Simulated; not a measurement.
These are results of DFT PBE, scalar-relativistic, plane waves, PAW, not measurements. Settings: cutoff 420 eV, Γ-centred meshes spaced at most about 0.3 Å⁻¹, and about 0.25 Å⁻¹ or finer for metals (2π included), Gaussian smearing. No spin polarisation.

All energies are static (0 K, no zero-point motion).

Compare these two cells of ZnCdSe4S2, each relaxed at this level.

A.

```
CELL_PARAMETERS angstrom
6.48424 0.00000 0.00000
0.00000 3.86968 0.00000
-0.73560 0.00000 8.72636
ATOMIC_POSITIONS crystal
Zn 0.15843 0.00000 0.50798
Cd 0.68098 0.50000 0.44938
Se 0.67690 0.00000 0.18778
Se 0.00204 0.00000 0.10730
Se 0.33915 0.50000 0.83942
Se 0.00962 0.50000 0.88629
S 0.84733 0.00000 0.61293
S 0.28554 0.50000 0.40892
```

B.

```
CELL_PARAMETERS angstrom
4.44601 0.00000 0.00000
0.00000 4.44601 0.00000
0.00000 0.00000 12.36048
ATOMIC_POSITIONS crystal
Zn 0.00000 0.00000 0.00000
Cd 0.50000 0.50000 0.00000
Se 0.00000 0.50000 0.11939
Se 0.50000 0.00000 0.88062
Se 0.50000 0.50000 0.58768
Se 0.50000 0.50000 0.41232
S 0.00000 0.00000 0.57666
S 0.00000 0.00000 0.42334
```

**Question.** Which would you expect to be lower, and how large is the difference?

**Answer.** A is lower, by 18 meV/atom. A has space group Pm (No. 6), 27.4 Å³/atom and no gap on its mesh; B has space group P-4m2 (No. 115), 30.5 Å³/atom and a gap of 0.03 eV. Counting S or Se atoms around Cd and Zn (for each partner element, those within 1.25 times its shortest distance or 1.15 times the sum of covalent radii, where it is the nearest in units of that sum or under 1.3), A has Zn 3, Cd 5 and B has Zn 4, Cd 4. A holds Se–Se pairs (shortest 2.21 Å); B holds Se–Se pairs (shortest 2.17 Å) and S–S pairs (shortest 1.90 Å). Both come from invented guesses.

For metals, differences of a few meV/atom aren't resolved. No dispersion correction is applied, so the spacing and binding between layers, chains or molecules are poorly described (Pm, P-4m2), and this can change margins and order among such cells. Cells relaxed within their symmetry can be saddle points.
